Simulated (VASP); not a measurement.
# Te (Im-3m) in VASP: single point with PBE

Aim: the single point of Te with PBE.

Everything below comes from runs of VASP 6.6.1. Logs are shortened: lines on timing, memory, paths and dates and some standing lists are left out, and cuts for length are marked.

## Step 1: The undisturbed crystal

The structure is cubic, space group Im-3m (No. 229). Conventional cell: a = 3.852 Å, b = 3.852 Å, c = 3.852 Å, α = 90.00°, β = 90.00°, γ = 90.00°. Te (site symmetry m-3m) has 8 Te at 3.34 Å as nearest neighbours.

This isn't the form of Te at room conditions, which is trigonal, of chains.

## Step 2: Single point, PBE (volume scaled by 0.97)

Input file INCAR:

```
ALGO = Normal
EDIFF = 1E-6
ENCUT = 520
GGA = PE
ISIF = 2
ISMEAR = -1
LASPH = T
LCHARG = T
LELF = T
LREAL = F
LVHAR = T
LWAVE = F
NBANDS = 9
NELM = 100
PREC = Accurate
SIGMA = 0.05
```

Input file KPOINTS:

```
k-points
0
Gamma
  14 14 14
```

Input file POSCAR:

```
Te
1.0
   -1.9067440202      1.9067440202      1.9067440202
    1.9067440202     -1.9067440202      1.9067440202
    1.9067440202      1.9067440202     -1.9067440202
Te
1
Direct
    0.0000000000      0.0000000000      0.0000000000
```

Potentials or basis: VASP PAW PBE potentials, release 64 (Te).

Started as:

```
cat potpaw_PBE.64/Te/POTCAR > POTCAR
mpirun -np 1 vasp_std > vasp.out
```

OUTCAR:

```text
EDIFF = 1E-6
   ENCUT = 520
   GGA = PE
   ISIF = 2
   ISMEAR = -1
   LASPH = T
   LREAL = F
   NELM = 100
   PREC = Accurate

 ion  position               nearest neighbor table
   1  0.000  0.000  0.000-

  LATTYP: Found a body centered cubic cell.
 ALAT       =     3.8134880404

  Lattice vectors:

 A1 = (  -1.9067440202,   1.9067440202,   1.9067440202)
 A2 = (   1.9067440202,  -1.9067440202,   1.9067440202)
 A3 = (   1.9067440202,   1.9067440202,  -1.9067440202)

Analysis of symmetry for initial positions (statically):
=====================================================================
 Subroutine PRICEL returns:
 Original cell was already a primitive cell.

 Routine SETGRP: Setting up the symmetry group for a
 body centered cubic supercell.

 Subroutine GETGRP returns: Found 48 space group operations
 (whereof 48 operations were pure point group operations)
 out of a pool of 48 trial point group operations.

The static configuration has the point symmetry O_h .

Analysis of symmetry for dynamics (positions and initial velocities):
=====================================================================
 Subroutine PRICEL returns:
 Original cell was already a primitive cell.

 Routine SETGRP: Setting up the symmetry group for a
 body centered cubic supercell.

 Subroutine GETGRP returns: Found 48 space group operations
 (whereof 48 operations were pure point group operations)
 out of a pool of 48 trial point group operations.

The dynamic configuration has the point symmetry O_h .

 Subroutine INISYM returns: Found 48 space group operations
 (whereof 48 operations are pure point group operations),
 and found     1 'primitive' translations

----------------------------------------------------------------------------------------

                                     Primitive cell

  volume of cell :      27.7292

  direct lattice vectors                    reciprocal lattice vectors
    -1.906744020  1.906744020  1.906744020     0.000000000  0.262227124  0.262227124
     1.906744020 -1.906744020  1.906744020     0.262227124  0.000000000  0.262227124
     1.906744020  1.906744020 -1.906744020     0.262227124  0.262227124  0.000000000

  length of vectors
     3.302577520  3.302577520  3.302577520     0.370845155  0.370845155  0.370845155

  position of ions in fractional coordinates (direct lattice)
     0.000000000  0.000000000  0.000000000

  ion indices of the primitive-cell ions
   primitive index   ion index
                 1           1

----------------------------------------------------------------------------------------

 KPOINTS: k-points

Automatic generation of k-mesh.
 Grid dimensions read from file:
 generate k-points for:   14   14   14

 Generating k-lattice:

  Cartesian coordinates                     Fractional coordinates (reciprocal lattice)
     0.000000000  0.018730509  0.018730509     0.071428571  0.000000000  0.000000000
     0.018730509  0.000000000  0.018730509     0.000000000  0.071428571  0.000000000
     0.018730509  0.018730509  0.000000000     0.000000000  0.000000000  0.071428571

  Length of vectors
     0.026488940  0.026488940  0.026488940

  Shift w.r.t. Gamma in fractional coordinates (k-lattice)
     0.000000000  0.000000000  0.000000000

 Subroutine IBZKPT returns following result:
 ===========================================

 Found    104 irreducible k-points:

 Following reciprocal coordinates:
            Coordinates               Weight
  0.000000  0.000000  0.000000      1.000000
  0.071429  0.000000  0.000000     12.000000
  0.142857  0.000000  0.000000     12.000000
  0.214286  0.000000  0.000000     12.000000
  0.285714  0.000000  0.000000     12.000000
  0.357143  0.000000  0.000000     12.000000
[... 16 lines left out ...]
  0.285714  0.285714  0.000000     24.000000
  0.357143  0.285714  0.000000     24.000000
 [... further k-points ...]
   k-points           NKPTS =    104   k-points in BZ     NKDIM =    104   number of bands    NBANDS=      9
   number of dos      NEDOS =    301   number of ions     NIONS =      1
   total plane-waves  NPLWV =  21952
   dimension x,y,z NGX =    28 NGY =   28 NGZ =   28
   dimension x,y,z NGXF=    56 NGYF=   56 NGZF=   56
   ions per type =               1
   NGX,Y,Z   is equivalent  to a cutoff of  14.09, 14.09, 14.09 a.u.
   NGXF,Y,Z  is equivalent  to a cutoff of  28.19, 28.19, 28.19 a.u.
 SYSTEM =  unknown system
   PREC   = accura    normal or accurate (medium, high low for compatibility)
   ISTART =      0    job   : 0-new  1-cont  2-samecut
   ICHARG =      2    charge: 1-file 2-atom 10-const
   ISPIN  =      1    spin polarized calculation?
   LNONCOLLINEAR =      F non collinear calculations
   LSORBIT =      F    spin-orbit coupling
   LASPH  =      T    aspherical Exc in radial PAW
   ENCUT  =  520.0 eV  38.22 Ry    6.18 a.u.   6.14  6.14  6.14*2*pi/ulx,y,z
   NELM   =    100;   NELMIN=  2; NELMDL= -5     # of ELM steps
   EDIFF  = 0.1E-05   stopping-criterion for ELM
   LREAL  =      F    real-space projection
   EDIFFG = 0.1E-04   stopping-criterion for IOM
   NSW    =      0    number of steps for IOM
   IBRION =     -1    ionic relax: 0-MD 1-quasi-New 2-CG
   NFREE  =      0    steps in history (QN), initial steepest desc. (CG)
   ISIF   =      2    stress and relaxation
   ISYM   =      2    0-nonsym 1-usesym 2-fastsym
   POTIM  = 0.5000    time-step for ionic-motion
   TEBEG  =    0.0;   TEEND  =   0.0 temperature during run
   PSTRESS=    0.0 pullay stress
   NELECT =       6.0000    total number of electrons
   NUPDOWN=      -1.0000    fix difference up-down
   EMIN   =  10.00;   EMAX   =-10.00  energy-range for DOS
   EFERMI =   0.00;   METHOD = LEGACY
   ISMEAR =    -1;   SIGMA  =   0.05  broadening in eV -4-tet -1-fermi 0-gaus
   EFERMI_NEDOS =   21; number of points for ismear=-14 and -15
   IALGO  =     38    algorithm
   IMIX   =      4    mixing-type and parameters
     AMIX     =   0.40;   BMIX     =  1.00
     AMIX_MAG =   1.60;   BMIX_MAG =  1.00
  volume/ion in A,a.u.               =      27.73       187.13
  Fermi-wavevector in a.u.,A,eV,Ry     =   0.982833  1.857284 13.142681  0.965960
  Thomas-Fermi vector in A             =   2.113945
   LORBIT       =      0    0 simple, 1 ext, 2 COOP (PROOUT), +10 PAW based schemes
   GGA     = PE    functional components
   LHFCALC =     F    Hartree Fock is set to
   AEXX    =    0.0000 exact exchange contribution
   IVDW    =     0    specifies the selected vdW correction
   LEPSILON=     F    determine dielectric tensor
   LRPA    =     F    only Hartree local field effects (RPA)
 non-spin polarized calculation
  energy-cutoff  :      520.00
  volume of cell :       27.73
 maximum number of plane-waves:       767
 NGX is ok and might be reduce to    28
   NGX = 13   NGY = 13   NGZ = 13

 number of electron       6.0000001 magnetization

 Free energy of the ion-electron system (eV)
  ---------------------------------------------------
  ext. energy  EPLUGINS =         0.00000000
  ---------------------------------------------------
  free energy    TOTEN  =        -2.83339472 eV

  energy without entropy =       -2.82705751  energy(sigma->0) =       -2.83022612

 E-fermi :   8.1648     XC(G=0): -10.1949

 val. band max:        8.1417329509   @ k =  -0.3571   0.5000   0.2143
 cond. band min:       8.2244845026   @ k =  -0.2143   0.2143   0.2143
 fundamental gap:      0.0827515517
 Fermi energy:         8.1648303406

 k-point     1 :       0.0000    0.0000    0.0000
  band No.  band energies     occupation
      1      -5.8588      2.00000
      2      11.3342      0.00000
      3      11.3342      0.00000
      4      11.3342      0.00000
      5      18.1479      0.00000
      6      18.1479      0.00000
      7      18.1479      0.00000
      8      18.3442      0.00000
      9      20.1163      0.00000

 k-point     2 :       0.0714    0.0000    0.0000
  band No.  band energies     occupation
      1      -5.7633      2.00000
      2      10.6503      0.00000
      3      11.0869      0.00000
      4      11.2837      0.00000
      5      17.6230      0.00000
      6      17.6249      0.00000
      7      18.5533      0.00000
      8      18.9151      0.00000
      9      19.4024      0.00000

 k-point     3 :       0.1429    0.0000    0.0000
  band No.  band energies     occupation
      1      -5.4792      2.00000
      2       9.0947      0.00000
      3      10.4957      0.00000
      4      11.1392      0.00000
      5      16.5036      0.00000
      6      16.7880      0.00000
      7      19.1069      0.00000
      8      19.3164      0.00000
      9      19.6172      0.00000

 k-point     4 :       0.2143    0.0000    0.0000
  band No.  band energies     occupation
      1      -5.0162      2.00000
      2       7.2696      2.00000
      3       9.8066      0.00000
      4      10.9262      0.00000
      5      15.5003      0.00000
      6      16.0402      0.00000
      7      19.0788      0.00000
      8      19.6938      0.00000
      9      21.0903      0.00000

 k-point     5 :       0.2857    0.0000    0.0000
  band No.  band energies     occupation
      1      -4.3969      2.00000
      2       5.4644      2.00000
      3       9.1772      0.00000
      4      10.6884      0.00000
      5      14.7283      0.00000
      6      15.4437      0.00000
      7      19.3905      0.00000
      8      20.2573      0.00000
      9      22.8088      0.00000

 k-point     6 :       0.3571    0.0000    0.0000
  band No.  band energies     occupation
      1      -3.6761      2.00000
      2       3.8473      2.00000
      3       8.6886      0.00006
      4      10.4760      0.00000
      5      14.1874      0.00000
      6      15.0136      0.00000
      7      19.9797      0.00000
      8      20.9944      0.00000
      9      24.6931      0.00000
[... 169 lines left out ...]
 k-point    21 :       0.2857    0.2143    0.0000
  band No.  band energies     occupation
      1      -2.8556      2.00000
      2       3.5436      2.00000
      3       5.9721      2.00000
      4       9.4123      0.00000
      5      15.3979      0.00000
      6      17.2585      0.00000
      7      19.9836      0.00000
      8      21.2714      0.00000
      9      23.0507      0.00000

 k-point    22 :       0.3571    0.2143    0.0000
  band No.  band energies     occupation
      1      -2.3891      2.00000
      2       2.9097      2.00000
      3       5.5718      2.00000
      4       9.2832      0.00000
      5      15.3168      0.00000
      6      17.7520      0.00000
      7      19.9160      0.00000
      8      20.6277      0.00000
      9      24.7315      0.00000

 k-point    23 :       0.2857    0.2857    0.0000
  band No.  band energies     occupation
      1      -2.3564      2.00000
      2       3.3550      2.00000
      3       4.8552      2.00000
      4       9.2172      0.00000
      5      15.6837      0.00000
      6      17.6996      0.00000
      7      19.8283      0.00000
      8      21.7730      0.00000
      9      23.0605      0.00000

 k-point    24 :       0.3571    0.2857    0.0000
  band No.  band energies     occupation
      1      -2.1504      2.00000
      2       3.3565      2.00000
      3       4.3706      2.00000
      4       9.1512      0.00000
      5      15.7739      0.00000
      6      18.1905      0.00000
      7      19.0658      0.00000
      8      22.1687      0.00000
      9      24.1773      0.00000

 [... further k-points ...]

------------------------ aborting loop because EDIFF is reached ----------------------------------------

  FORCE on cell =-STRESS in cart. coord.  units (eV):
  Direction    XX          YY          ZZ          XY          YZ          ZX
  --------------------------------------------------------------------------------------
  -------------------------------------------------------------------------------------
  Total        0.2993196      0.2993196      0.2993196      0.0000000     -0.0000000      0.0000000
  in kB       17.2945234     17.2945234     17.2945234      0.0000000     -0.0000000      0.0000000
  external PRESSURE =      17.2945234 kB  Pullay stress =       0.0000000 kB

 VOLUME and BASIS-vectors are now :
 -----------------------------------------------------------------------------
  energy-cutoff  :      520.00
  volume of cell :       27.73
      direct lattice vectors                 reciprocal lattice vectors
    -1.906744020  1.906744020  1.906744020     0.000000000  0.262227124  0.262227124
     1.906744020 -1.906744020  1.906744020     0.262227124  0.000000000  0.262227124
     1.906744020  1.906744020 -1.906744020     0.262227124  0.262227124  0.000000000

 POSITION                                       TOTAL-FORCE (eV/Angst)
 -----------------------------------------------------------------------------------
      0.00000      0.00000      0.00000        -0.000000      0.000000      0.000000
 -----------------------------------------------------------------------------------
    total drift:                                0.000000      0.000000      0.000000

  FREE ENERGIE OF THE ION-ELECTRON SYSTEM (eV)
  ---------------------------------------------------
  free  energy   TOTEN  =        -2.8333947230 eV

  energy  without entropy=       -2.8270575083  energy(sigma->0) =       -2.83022612
```

Wall time 13 s (1 thread of Intel Xeon Platinum 8559C (Emerald Rapids), shared host); peak memory 0.17 GiB.

What came out:

* Free energy: -2.8334 eV
* Pressure: 1.7 GPa
* Band gap on the k mesh: none (metal or under the smearing width)

Spin-orbit coupling is left out, which matters for the levels of Te.
